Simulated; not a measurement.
An ordered 4-atom cell of BeZnO₂ on the wurtzite lattice (P3m1), relaxed with r2SCAN. It is trigonal, P3m1 (No. 156); a = 2.933 Å, c = 4.954 Å in the conventional setting, 9.23 Å³ an atom. Be is surrounded by 4 O at 1.58–1.77 Å; Zn is surrounded by 4 O at 1.92–1.94 Å; O is surrounded by 1 Be at 1.58 Å and 3 Zn at 1.92 Å; O is surrounded by 3 Be at 1.77 Å and 1 Zn at 1.94 Å.

```
Be Zn O
1.0
     2.93292    0.00000    0.00000
    -1.46646    2.53998    0.00000
     0.00000    0.00000    4.95392
Be Zn O
1 1 2
Cartesian
  0.0000 1.6933 0.0439
  1.4665 0.8467 2.5278
  0.0000 1.6933 1.6277
  1.4665 0.8467 4.4699
```

The questions ask for values computed with a plane-wave code on this geometry. (Calculated; spin-unpolarised; the phase may be known or hypothetical.)

Question: What gap does PBE give, and where are the band edges?

Answer: PBE gives a direct gap of 2.30 eV at Γ.

Question: What does r2SCAN give for the gap (12×12×6 mesh)?

Answer: With r2SCAN the gap is 2.81 eV and direct, at Γ. The gap differs by +0.51 eV from PBE's.

Question: What does HSE06 give for the gap (9×9×4 mesh)?

Answer: With HSE06 the gap is 4.06 eV and direct, at Γ. The gap differs by +1.76 eV from PBE's.

Question: What does PBE0 give for the gap (9×9×4 mesh)?

Answer: PBE0 gives a direct gap of 4.79 eV at Γ. The gap differs by +2.49 eV from PBE's.

Question: Roughly how does the cost of the HSE06 run (9×9×4) compare with r2SCAN's (12×12×6)?

Answer: About 11 times as much (4 core-minutes against 21 core-seconds, on 2 threads of Arm Neoverse V1, on a shared host).

The meshes of the hybrids are coarse, so their gaps aren't converged to the digits shown.
